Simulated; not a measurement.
Method: DFT PBE, scalar-relativistic, plane waves, PAW. Cutoff 420 eV, Γ-centred meshes of about 0.25 Å⁻¹ or finer for metals and 0.3 Å⁻¹ for insulators (2π included), Gaussian smearing. No spin polarisation.

Relaxed forms of SnBr₃:

Cell 1.

```cif
data_structure
_symmetry_space_group_name_H-M 'R3:H'
_symmetry_Int_Tables_number 146
_cell_length_a 7.3402
_cell_length_b 7.3402
_cell_length_c 20.7820
_cell_angle_alpha 90.000
_cell_angle_beta 90.000
_cell_angle_gamma 120.000
_cell_volume 969.69
loop_
_atom_site_label
_atom_site_type_symbol
_atom_site_symmetry_multiplicity
_atom_site_Wyckoff_symbol
_atom_site_fract_x
_atom_site_fract_y
_atom_site_fract_z
_atom_site_occupancy
Sn1 Sn 3 a 0.66667 0.33333 0.16664 1
Sn2 Sn 3 a 0.00000 0.00000 0.16058 1
Br1 Br 9 b 0.97645 0.36557 0.09415 1
Br2 Br 9 b 0.35403 0.28975 0.24399 1
```

Cell 2.

```cif
data_structure
_symmetry_space_group_name_H-M 'P6_3/mcm'
_symmetry_Int_Tables_number 193
_cell_length_a 7.3886
_cell_length_b 7.3886
_cell_length_c 6.9665
_cell_angle_alpha 90.000
_cell_angle_beta 90.000
_cell_angle_gamma 120.000
_cell_volume 329.36
loop_
_atom_site_label
_atom_site_type_symbol
_atom_site_symmetry_multiplicity
_atom_site_Wyckoff_symbol
_atom_site_fract_x
_atom_site_fract_y
_atom_site_fract_z
_atom_site_occupancy
Sn1 Sn 2 b 0.00000 0.00000 0.00000 1
Br1 Br 6 g 0.69962 0.00000 0.75000 1
```

Cell 3.

```cif
data_structure
_symmetry_space_group_name_H-M 'P-31m'
_symmetry_Int_Tables_number 162
_cell_length_a 7.4460
_cell_length_b 7.4460
_cell_length_c 8.7583
_cell_angle_alpha 90.000
_cell_angle_beta 90.000
_cell_angle_gamma 120.000
_cell_volume 420.53
loop_
_atom_site_label
_atom_site_type_symbol
_atom_site_symmetry_multiplicity
_atom_site_Wyckoff_symbol
_atom_site_fract_x
_atom_site_fract_y
_atom_site_fract_z
_atom_site_occupancy
Sn1 Sn 2 e 0.00000 0.00000 0.16426 1
Br1 Br 6 k 0.68561 0.68561 0.26243 1
```

Cell 4.

```cif
data_structure
_symmetry_space_group_name_H-M 'R-3:H'
_symmetry_Int_Tables_number 148
_cell_length_a 7.0872
_cell_length_b 7.0872
_cell_length_c 19.1562
_cell_angle_alpha 90.000
_cell_angle_beta 90.000
_cell_angle_gamma 120.000
_cell_volume 833.28
loop_
_atom_site_label
_atom_site_type_symbol
_atom_site_symmetry_multiplicity
_atom_site_Wyckoff_symbol
_atom_site_fract_x
_atom_site_fract_y
_atom_site_fract_z
_atom_site_occupancy
Sn1 Sn 3 b 0.33333 0.66667 0.16667 1
Sn2 Sn 3 a 0.00000 0.00000 0.00000 1
Br1 Br 18 f 0.34432 0.36275 0.08708 1
```

Q: How do gap and energy differ between these forms?

A: Gaps on the mesh: 2.12 eV for cell 3, 1.33 eV for cell 1, 0.98 eV for cell 4, none for cell 2. Lowest in energy is cell 1; cell 3 lies 45 meV/atom higher, cell 4 lies 54 meV/atom higher and cell 2 lies 82 meV/atom higher. The widest gap doesn't belong to the lowest form. Counting Br atoms around Sn (those within 1.25 times the shortest such distance or 1.15 times the sum of covalent radii, 1.27 where that leaves under three): cell 1 (R3, 40.4 Å³/atom) has Sn 6; cell 2 (P6_3/mcm, 41.2 Å³/atom) has Sn 6; cell 3 (P-31m, 52.6 Å³/atom) has Sn 3; cell 4 (R-3, 34.7 Å³/atom) has Sn 6.

Gaps are read on each cell's k mesh and can be smaller between its points; Kohn–Sham gaps at this level usually fall short of measured ones, and a small gap can close altogether. The k mesh leaves some 4 meV/atom of noise in the energy of each metallic cell. No dispersion correction is applied, so the spacing and binding between layers, chains or molecules are poorly described (R3, P6_3/mcm, P-31m), and this can change margins and order among such cells. With atoms moved at random, cell 1, cell 3 and cell 4 came back. Cell 2 had no clear such test and can be a saddle point. Some types were kept out of the candidates beforehand, so the set may lack a known form.

Wall time of the runs, where recorded: PBE cell relaxation (4 runs, 8 atoms), 1.7 to 15 min each on one thread; PBE phonon run, 37 min on 3 threads. They ran on Intel Xeon at 2.5 GHz (Skylake/Cascade Lake). Launch command of the longest: `dft run input.yaml --threads 3 --pin off --max-ram 7680MiB --backend cpu --events-out ev --progress --plain --runs-dir out`. The times give a sense of scale, and aren't a controlled comparison. The hosts were shared with other jobs. The program was a development build.
